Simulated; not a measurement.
A 12-atom cell of ZrTiO₄ built on the anatase structure (relaxed group C2/m), relaxed with r2SCAN. The symmetry is C2/m (No. 12, monoclinic); a = 10.892 Å, b = 3.895 Å, c = 7.787 Å, β = 111.1° in the conventional setting, 12.84 Å³ an atom. Around Ti lie 6 O at 1.92–1.99 Å and 1 Ti at 3.04 Å; around O lie 1 Ti at 1.99 Å and 2 Zr at 2.03 Å; around O lie 2 Ti at 1.95–1.97 Å and 1 Zr at 2.07 Å; around O lie 2 Ti at 1.99 Å and 1 Zr at 2.16 Å; around Zr lie 6 O at 2.03–2.16 Å; around O lie 1 Ti at 1.92 Å and 2 Zr at 2.07–2.16 Å.

```
Ti O Zr
1.0
     5.44588   -1.94739    0.04186
     5.44588    1.94739    0.04186
    -2.86234    0.00000    7.24215
Ti O Zr
2 8 2
Direct
  0.88647 0.88647 0.81570
  0.11353 0.11353 0.18430
  0.30894 0.30894 0.28080
  0.08061 0.08061 0.92111
  0.91939 0.91939 0.07889
  0.65149 0.65149 0.20286
  0.34851 0.34851 0.79714
  0.07708 0.07708 0.40833
  0.92292 0.92292 0.59167
  0.69106 0.69106 0.71920
  0.86441 0.86441 0.30742
  0.13559 0.13559 0.69258
```

The questions ask for values computed with a plane-wave code on this geometry. Values at 0 K without nuclear motion; no magnetic order is allowed, and the phase may be a hypothetical one.

(1) Is there a gap with r2SCAN, and of what kind?

(2) How does the gap change from r2SCAN to PBE+SOC (8×8×4)?

(3) How does the gap change from r2SCAN to PBE0 (4×4×2)?

(4) What are ε∞ and the Born charges with r2SCAN?

Answers

(1) r2SCAN gives an indirect gap of 3.14 eV, from k = (-0.031, 0.417, 0.229) to Γ; the least direct gap is 3.38 eV at Y₂–Γ (0.40 of the way from Y₂).

(2) The PBE+SOC gap is indirect, 2.73 eV (k = (-0.031, 0.417, 0.229) to Γ), below the direct gap of 2.97 eV at Y₂–Γ (0.40 of the way from Y₂). The gap differs by -0.41 eV from r2SCAN's.

(3) With PBE0 the valence top lies at k = (-0.031, 0.417, 0.229) and the conduction bottom at Γ, 5.03 eV higher; the smallest vertical gap, at Y₂–Γ (0.40 of the way from Y₂), is 5.29 eV. The gap differs by +1.89 eV from r2SCAN's.

(4) ε∞: a tensor with principal values 4.71, 4.99, 5.21. Born charges, averaged over directions: Ti +5.92, O -2.93 to -2.81, Zr +5.52 e. The program notes that the ground state's band table doesn't vouch for all the bands that the response reads.

Only the levels marked +SOC include spin-orbit coupling.

Where an edge lies off the special points, it is a point of the mesh or the k point where a search put PBE's edge or least direct gap, reused for the other functionals, whose own edges may lie a little apart.

Coordinates of k points refer to the reciprocal vectors of the primitive cell of the runs.

The meshes of the hybrids are coarse, so their gaps aren't converged to the digits shown.

PBE's own run along the path (2.75 eV) came before the search for the edges and missed one, so it isn't listed.

Run times: 7 timed runs behind this (inputs of 12 atoms) took 8.8 s to 2.4 min of wall time each (median 24 s), on one NVIDIA H100 GPU, with 2 threads of AMD EPYC 7R13 (Zen 3). Among them: PBE band structure, 8.8 s; r2SCAN single point, 10 s; r2SCAN relaxation, 17 s; PBE relaxation, 24 s; PBE0 single point, 61 s. Each time covers all that its run computed. The hosts were shared, and the program was a development build.
